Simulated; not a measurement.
**Is this BeH₂ structure a true minimum?**

It was reached by relaxing an invented guess, and it needn't be the stable form of this composition.

Computed with DFT PBE, scalar-relativistic, plane waves, PAW. Settings: cutoff 420 eV, Γ-centred mesh 8×8×8 on the computed 6-atom cell, Gaussian smearing of 0.02 eV; no spin polarisation.

The cell below (6 atoms, space group I-42d (No. 122)) is relaxed within its symmetry.

```yaml
crystal:
  lattice:
    - [-2.01959, 2.01959, 3.03555]
    - [2.01959, -2.01959, 3.03555]
    - [2.01959, 2.01959, -3.03555]
  atoms:
    - { symbol: Be, position: [0.00000, 0.00000, 0.00000] }
    - { symbol: Be, position: [0.75000, 0.25000, 0.50000] }
    - { symbol: H, position: [0.70881, 0.12500, 0.08381] }
    - { symbol: H, position: [0.37500, 0.29119, 0.41619] }
    - { symbol: H, position: [0.04119, 0.62500, 0.91619] }
    - { symbol: H, position: [0.87500, 0.95881, 0.58381] }
```

For the test a repeat of it with 12 atoms (edges 4.17, 4.17, 5.71 Å) was strained at random (σ = 1.5 % a component), the atoms were moved at random (σ = 0.05 Å), and all was relaxed again on a coarse 4×4×2 mesh (in the run’s order of axes) with 0.10 eV smearing, with no symmetry imposed.

Problem. Does it come back?

Solution. It returns, within 1 meV/atom of the unmoved cell on that mesh and with the same symmetry when read at 0.1 Å (P1 at 0.01 Å, so small strains and shifts remain). No instability shows in this cell; modes of other wave vectors, which need another repeat, aren't tested.

Wall time of the runs, where recorded: PBE single point (12 atoms), 2.1 s; PBE cell relaxation (2 runs, 6 to 12 atoms), 12 to 15 s each. They ran on one thread of Arm Neoverse V1. Launch command: `dft run input.yaml --threads 1 --pin off --max-ram 2560MiB --backend cpu --events-out ev --progress --plain --runs-dir out`. This isn't a like-for-like benchmark. The hosts were shared, and the program was a development build.
